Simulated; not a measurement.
Input

```yaml
crystal:
  lattice:
    - [6.4552221483, 0.0, 0.0]
    - [0.0, 6.4552221483, 0.0]
    - [0.0, 0.0, 6.4552221483]
  atoms:
    - { symbol: Na, position: [0.0, 0.0, 0.0] }
    - { symbol: Na, position: [0.5, 0.5, 0.5] }
    - { symbol: Na, position: [0.25, 0.0, 0.5] }
    - { symbol: Na, position: [0.75, 0.0, 0.5] }
    - { symbol: Na, position: [0.5, 0.25, 0.0] }
    - { symbol: Na, position: [0.5, 0.75, 0.0] }
    - { symbol: Na, position: [1.0, 0.5, 0.25] }
    - { symbol: Na, position: [1.0, 0.5, 0.75] }
hamiltonian:
  xc: lda
  pseudopotentials:
    kind: paw
    paw:
      Na: "pseudopotentials/Na.paw"
basis:
  ecutwfc: 420
  fft_grid_basis: typed
kpoints:
  mp_grid: { grid: [5, 5, 5], shift: [0, 0, 0] }
magnetization:
  spin_polarized: false
scf:
  occupations: { method: fermi_dirac, width: 0.1 }
```

Terminal output

```
Warning: the record states the generating functional pbe (its physics header spells it `PBE`), which answers neither for hamiltonian.xc's functional nor for the lda family's — results may be inconsistent (PPs are generated against a specific XC)
Engine: dft, x86_64-unknown-linux-gnu
Pseudopotentials: kind: paw
Pseudopotential: Na, paw, valence charge 9, recommended cutoff 420 eV (normal) 
Functional definition: SPW92
  exchange = slater_x
  correlation = pw_c
Crystal: 8 atoms, lattice volume = 268.988 Å³
Basis set: ecut = 420 eV, 5257 PW (Γ)
Bands: 44, of which v1, the nominal top of the filled ones, is band 36 counted from 1 (35 counted from 0)
Symmetry: 48 space group operations
Space group: Pm-3n (ITA 223), of the structure as read, at distance tolerance 6.5e-5 Å
k-points: 10 of 125
Non-local potential: Na, projectors of the file, l = 0: 3, l = 1: 2, l = 2: 1
PAW form: soft (Blöchl's): semilocal exchange-correlation on the pseudo side does not see the compensation charge
PAW frozen core: Na, regenerated for the run's functional, and the local potential with it (the file was generated under x = pbe(κ = 0.804, μ = 0.2195149727645171), c = pbe(β = 0.06672455060314922))
PAW one-centre angular grid: Na, 110 points (default); XC on 64 Gauss nodes
Initial density: superposition of atomic densities (neutral atoms: chi_scale 0, normalization atom), corrected by the library's trained network
Initial wavefunctions: pseudopotential atomic-orbital guess
Functional: x = slater, c = lda
SCF iter   1: F=—  HF=-11732.837305 eV  |F-HF|=—  |Δ(HF+E_count)|=         —  Δρ=5.73e-3  dr2=3.57e-2  ethr=1.77e-3  ⟨swp⟩=10.4  Hψ=1997  notcnv=0
SCF iter   2: F=—  HF=-11732.810844 eV  |F-HF|=—  |Δ(HF+E_count)|=   2.65e-2  Δρ=1.40e-3  dr2=2.63e-3  ethr=4.96e-5  ⟨swp⟩=2.0  Hψ=851  notcnv=0
SCF iter   3: F=—  HF=-11732.810133 eV  |F-HF|=—  |Δ(HF+E_count)|=   7.10e-4  Δρ=2.82e-4  dr2=2.12e-4  ethr=3.65e-6  ⟨swp⟩=2.2  Hψ=762  notcnv=0
SCF iter   4: F=—  HF=-11732.810253 eV  |F-HF|=—  |Δ(HF+E_count)|=   1.20e-4  Δρ=5.40e-5  dr2=2.05e-5  ethr=2.94e-7  ⟨swp⟩=2.0  Hψ=484  notcnv=0
SCF iter   5: F=—  HF=-11732.810204 eV  |F-HF|=—  |Δ(HF+E_count)|=   4.95e-5  Δρ=2.04e-5  dr2=1.80e-6  ethr=2.85e-8  ⟨swp⟩=2.0  Hψ=486  notcnv=0
SCF iter   6: F=—  HF=-11732.810203 eV  |F-HF|=—  |Δ(HF+E_count)|=   6.49e-7  Δρ=8.13e-6  dr2=2.18e-7  ethr=2.50e-9  ⟨swp⟩=2.0  Hψ=750  notcnv=0
SCF iter   7: F=-11732.810203 eV  HF=-11732.810203 eV  |F-HF|=5.45e-9  |Δ(HF+E_count)|=   7.41e-8  Δρ=3.48e-6  dr2=3.71e-8  ethr=1.39e-10  ⟨swp⟩=2.6  Hψ=939  notcnv=0
SCF 1 converged in 7 iterations: F = -11732.810203 eV  dr2 = 3.71e-8
SCF converged after 7 iterations
Free energy (F): -11732.810203 eV
Harris-Foulkes:  -11732.810203 eV  (|F-HF|=5.45e-9)
Internal energy: -11732.690757 eV  (E = F + TS)
E sigma→0 (E₀):  -11732.750480 eV
Entropy (-TS):   -0.119446 eV (-14.931 meV/atom)
Fermi energy:    2.062033 eV
--- Per-component energies (eV) ---
  E_band       = -1902.797913
  E_kinetic    = 961.931591
  E_local      = -11328.307526  (includes V_loc(G=0)·N_el)
  E_nonlocal   = 933.362448
  E_hartree    = 4121.702116
  E_xc         = -299.624705
  E_vxc        = -389.861869  (∫ρ·V_xc dr)
  E_paw        = -1957.370434  (= ΣΔE_a)
  E_vpaw       = -323.328843  (= ΣTr[D̂ρ^β])
  E_aug_tail   = -0.000107  (compensation charges beyond the density's cutoff)
  E_ewald      = -4165.511259
  E_core_change = 1.127120  (= ΣΔE_core)
  E_smearing   = -0.119446  (= −TS)
  E_closure    = 0.000000  (closes the sum)
  Σ components = -11732.810203   (vs F -11732.810203, Δ=0.00e0)
```

Run time: the run behind this (8 atoms in its input) needed 3.5 s (wall time) on 2 threads (processor not recorded). The program was a development build.
